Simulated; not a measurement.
All cells below were computed with r2SCAN (plane-wave PAW, no spin polarisation, atoms fixed as given).

Task: Which of them gave these results: no gap, pressure -7.5 GPa, largest force 0.00 eV/Å, largest positive Bader charge +0.52 e?
A.
CaZn2P2H2 (500 eV, 4×4×3 mesh on the cell that ran, as a rule the primitive one, fermi-dirac 0.0295 eV)
```
CELL_PARAMETERS angstrom
2.56744 4.49773 0.03487
-2.66334 4.55310 0.03038
0.00665 0.05578 7.89871
ATOMIC_POSITIONS crystal
Zn 0.67431 0.65718 0.69961
Zn 0.33802 0.32904 0.29685
H 0.66663 0.66322 0.44781
H 0.33597 0.32735 0.55309
Ca 0.99256 0.00241 0.99760
P 0.67239 0.66772 0.25161
P 0.33194 0.33063 0.75077
```
B.
LaMgTl (500 eV, 3×3×4 mesh on the cell that ran, as a rule the primitive one, fermi-dirac 0.1 eV)
```
CELL_PARAMETERS angstrom
7.80518 -0.04650 -0.18344
-3.94286 6.95282 0.09246
-0.11219 0.00052 4.81947
ATOMIC_POSITIONS crystal
La 0.42019 0.00957 0.02680
La 0.57560 0.57382 0.99307
La 0.00721 0.43508 0.00858
Mg 0.74830 0.99547 0.49941
Mg 0.25358 0.26133 0.51122
Mg 0.98592 0.74614 0.48883
Tl 0.00671 0.01248 0.98328
Tl 0.65035 0.33020 0.48089
Tl 0.34155 0.68545 0.49055
```
C.
TlPt (500 eV, 7×7×7 mesh on the cell that ran, as a rule the primitive one, cold 0.0156 eV)
Space group F-43m (No. 216). a = 6.578 Å, b = 6.578 Å, c = 6.578 Å, α = 90.00°, β = 90.00°, γ = 90.00°
| atom | site | symmetry | x | y | z |
| --- | --- | --- | --- | --- | --- |
| Tl | 4d | -43m | 0.2500 | 0.2500 | 0.7500 |
| Pt | 4a | -43m | 0.0000 | 0.0000 | 0.0000 |

Result: C. The others gave CaZn2P2H2: no gap, -8.5 GPa; LaMgTl: gap 0.44 eV, 0.1 GPa.

Origins: CaZn2P2H2, a known structure type with other elements, at an estimated volume; LaMgTl, a known structure type with other elements, at an estimated volume; TlPt, a known structure type with other elements, at an estimated volume. Caveats for one or more cells: the k mesh is coarse if the cell is a metal; an odd or shifted mesh can miss the band edges, so this level's true gap may be smaller; no spin-orbit coupling, which can shift this gap by tenths of an eV.

Cost: 3 timed runs behind this (inputs of 2 to 9 atoms) took 18 s to 1.8 min of wall time each, on one thread (processor not recorded). The program was a development build.
